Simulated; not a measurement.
A relaxed cell of Si is given with its symmetry left out. The cell was found from a structure generator's guess, not taken from experiment.

Theory: DFT PBE, scalar-relativistic, plane waves, PAW. Cutoff 420 eV, Γ-centred mesh, Gaussian smearing, no spin polarisation.

```yaml
crystal:
  lattice:
    - [0.00000, 3.50713, 3.50713]
    - [3.50713, 0.00000, 3.50713]
    - [3.50713, 3.50713, 0.00000]
  atoms:
    - { symbol: Si, position: [0.62500, 0.62500, 0.12500] }
    - { symbol: Si, position: [0.62500, 0.62500, 0.62500] }
    - { symbol: Si, position: [0.62500, 0.12500, 0.62500] }
    - { symbol: Si, position: [0.12500, 0.62500, 0.62500] }
```

Energies count from the standard state of Si at the same level.

Question: Find its symmetry and describe it.

Answer: Fd-3m (No. 227). Conventional cell: a = 7.014 Å. Si is surrounded by 6 Si at 2.48 Å.

Question: How far does it lie from the standard state of Si?

Answer: +0.64 eV/atom. It lies above the standard state, so it could only be metastable.

Question: Is it a metal?

Answer: Yes, bands cross the Fermi level on the 14×14×14 mesh.

The last run used a 14×14×14 mesh for its 4-atom cell and Gaussian smearing of 0.10 eV. The end has I4_1/amd (No. 141) at a tolerance of 0.01 Å; the cell shown is made exact in the group found at 0.05 Å. Symmetry constrained the relaxation, so the result can be a saddle point. Another cell of Si relaxed alike, in I4_1/amd, lies 0.35 eV/atom lower, so this cell isn't the stable form at this level.

Wall times, where recorded: PBE single point (4 atoms), 5.4 s; PBE cell relaxation (3 runs, 2 to 4 atoms), 29 s to 6.9 min each. They ran on one thread of Intel Xeon at 2.5 GHz (Skylake/Cascade Lake). Launch command: `dft run input.yaml --threads 1 --pin off --max-ram 2560MiB --backend cpu --events-out ev --progress --plain --runs-dir out`. The times give a sense of scale, and aren't a controlled comparison. The hosts were shared with other jobs. The program was a development build.
